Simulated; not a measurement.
The calculation used DFT PBE, scalar-relativistic, plane waves, PAW. All cells share a 420 eV cutoff and Γ-centred k meshes spaced at most about 0.3 Å⁻¹ (about 0.25 or finer for metals, 2π included). No spin polarisation.

Each guess is relaxed in cell and atoms at zero pressure, on a coarse mesh first where it starts far from rest and then on a converged one. The steps can't lower the symmetry of the start, but it can rise. Energies are static (0 K, no zero-point motion).

Two unrelaxed guesses for HfBi₃O:

A.

```cif
data_structure
_symmetry_space_group_name_H-M 'Pm-3m'
_symmetry_Int_Tables_number 221
_cell_length_a 4.9860
_cell_length_b 4.9860
_cell_length_c 4.9860
_cell_angle_alpha 90.000
_cell_angle_beta 90.000
_cell_angle_gamma 90.000
_cell_volume 123.95
loop_
_atom_site_label
_atom_site_type_symbol
_atom_site_symmetry_multiplicity
_atom_site_Wyckoff_symbol
_atom_site_fract_x
_atom_site_fract_y
_atom_site_fract_z
_atom_site_occupancy
Hf1 Hf 1 a 0.00000 0.00000 0.00000 1
Bi1 Bi 3 c 0.50000 0.00000 0.50000 1
O1 O 1 b 0.50000 0.50000 0.50000 1
```

B.

```cif
data_structure
_symmetry_space_group_name_H-M 'Pm-3m'
_symmetry_Int_Tables_number 221
_cell_length_a 4.7132
_cell_length_b 4.7132
_cell_length_c 4.7132
_cell_angle_alpha 90.000
_cell_angle_beta 90.000
_cell_angle_gamma 90.000
_cell_volume 104.70
loop_
_atom_site_label
_atom_site_type_symbol
_atom_site_symmetry_multiplicity
_atom_site_Wyckoff_symbol
_atom_site_fract_x
_atom_site_fract_y
_atom_site_fract_z
_atom_site_occupancy
Hf1 Hf 1 a 0.00000 0.00000 0.00000 1
Bi1 Bi 3 d 0.50000 0.00000 0.00000 1
O1 O 1 b 0.50000 0.50000 0.50000 1
```

Problem. Do they relax into the same structure? If not, which is lower?

Solution. No. A ends lower, by 0.83 eV/atom. A: Pm-3m at 24.8 Å³/atom → Pm-3m (antiperovskite type) at 23.8 Å³/atom; B: Pm-3m at 20.9 Å³/atom → Pm-3m (antiperovskite type) at 34.3 Å³/atom. Counting Bi or Hf atoms around O (for each partner element, those within 1.25 times its shortest distance or 1.15 times the sum of covalent radii, where it is the nearest in units of that sum or under 1.3; the shortest distance is added where it exceeds 1.18 times the sum of covalent radii), the end of A has O 6 and the end of B has O 12 from 3.9 Å. End of A. Conventional cell: a = 4.916 Å. Hf has 12 Bi at 3.48 Å; around Bi lie 2 O at 2.46 Å, 4 Hf at 3.48 Å and 8 Bi at 3.48 Å; O is surrounded by 6 Bi at 2.46 Å. End of B. Conventional cell: a = 5.558 Å. Hf has 6 Bi at 2.78 Å; Bi is surrounded by 2 Hf at 2.78 Å, 4 O at 3.93 Å and 8 Bi at 3.93 Å; O is surrounded by 12 Bi at 3.93 Å (long against covalent radii, as for large ions).

Ends held by symmetry can be saddle points. Neither end is the lowest form computed: that has space group P6/mmm (No. 191) and lies 0.59 eV/atom below the better end. Spin–orbit coupling, which can matter for Bi and Hf, is left out. O stands nearly free of neighbours here, and without spin polarisation the energy of such atoms comes out too high. A magnetic state wasn't ruled out in cells without spin, among them Pm-3m at 23.8 Å³/atom, Pm-3m at 34.3 Å³/atom. Some types were kept out of the candidates beforehand, so the set may lack a known form.
